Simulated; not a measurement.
Level of theory: DFT PBE, scalar-relativistic, plane waves, PAW. All cells share a 420 eV cutoff and Γ-centred k meshes spaced at most about 0.3 Å⁻¹ (about 0.25 or finer for metals, 2π included). Spin is collinear.

All energies are static (0 K, no zero-point motion).

Compare these two cells of Al6Co5Ni, each relaxed at this level.

A. (parallel moments up to 0.4 μB)

```cif
data_structure
_symmetry_space_group_name_H-M 'P4/mmm'
_symmetry_Int_Tables_number 123
_cell_length_a 2.8557
_cell_length_b 2.8557
_cell_length_c 17.2179
_cell_angle_alpha 90.000
_cell_angle_beta 90.000
_cell_angle_gamma 90.000
_cell_volume 140.41
loop_
_atom_site_label
_atom_site_type_symbol
_atom_site_symmetry_multiplicity
_atom_site_Wyckoff_symbol
_atom_site_fract_x
_atom_site_fract_y
_atom_site_fract_z
_atom_site_occupancy
Al1 Al 2 g 0.00000 0.00000 0.91460 1
Al2 Al 2 g 0.00000 0.00000 0.25080 1
Al3 Al 2 g 0.00000 0.00000 0.41707 1
Co1 Co 2 h 0.50000 0.50000 0.33438 1
Co2 Co 1 d 0.50000 0.50000 0.50000 1
Ni1 Ni 1 c 0.50000 0.50000 0.00000 1
Co3 Co 2 h 0.50000 0.50000 0.16776 1
```

B. (parallel moments up to 0.3 μB)

```cif
data_structure
_symmetry_space_group_name_H-M 'P4/mmm'
_symmetry_Int_Tables_number 123
_cell_length_a 4.0329
_cell_length_b 4.0329
_cell_length_c 8.6356
_cell_angle_alpha 90.000
_cell_angle_beta 90.000
_cell_angle_gamma 90.000
_cell_volume 140.45
loop_
_atom_site_label
_atom_site_type_symbol
_atom_site_symmetry_multiplicity
_atom_site_Wyckoff_symbol
_atom_site_fract_x
_atom_site_fract_y
_atom_site_fract_z
_atom_site_occupancy
Al1 Al 4 i 0.00000 0.50000 0.83166 1
Al2 Al 2 e 0.00000 0.50000 0.50000 1
Co1 Co 2 h 0.50000 0.50000 0.66607 1
Ni1 Ni 1 c 0.50000 0.50000 0.00000 1
Co2 Co 2 g 0.00000 0.00000 0.66711 1
Co3 Co 1 a 0.00000 0.00000 0.00000 1
```

Question: Which form is favoured at zero pressure, and by what margin per atom?

Answer: They are level within the accuracy (6 meV/atom apart, with A the lower in these runs). A has space group P4/mmm (No. 123), 11.7 Å³/atom and no gap on its mesh; B has space group P4/mmm (No. 123), 11.7 Å³/atom and no gap. In A, around Al on its first site lie 4 Co at 2.47 Å, 4 Ni at 2.50 Å and 6 Al at 2.85–2.94 Å; around Co on a site of symmetry 4mm lie 8 Al at 2.47–2.48 Å and 6 Co at 2.85–2.87 Å; Ni is surrounded by 8 Al at 2.50 Å, 4 Ni at 2.86 Å and 2 Co at 2.89 Å; 4 more sites not described. In B, Al on a site of symmetry 2mm is surrounded by 6 Co at 2.47–2.49 Å, 2 Ni at 2.49 Å and 6 Al at 2.85–2.91 Å; Co on a site of symmetry 4mm is surrounded by 8 Al at 2.47 Å, 5 Co at 2.85–2.87 Å and 1 Ni at 2.88 Å; around Ni lie 8 Al at 2.49 Å and 6 Co at 2.85–2.88 Å; 3 more sites not described. Both come from invented guesses. Shaken at random and relaxed again, B came back. Checks on B: no imaginary mode on a 2×2×1 q mesh.

For metals, differences of a few meV/atom aren't resolved. The magnetic state reached may not be the lowest. Cells without such a test can be saddle points. Some candidate types were left out of the draw beforehand, so a known form may be missing.
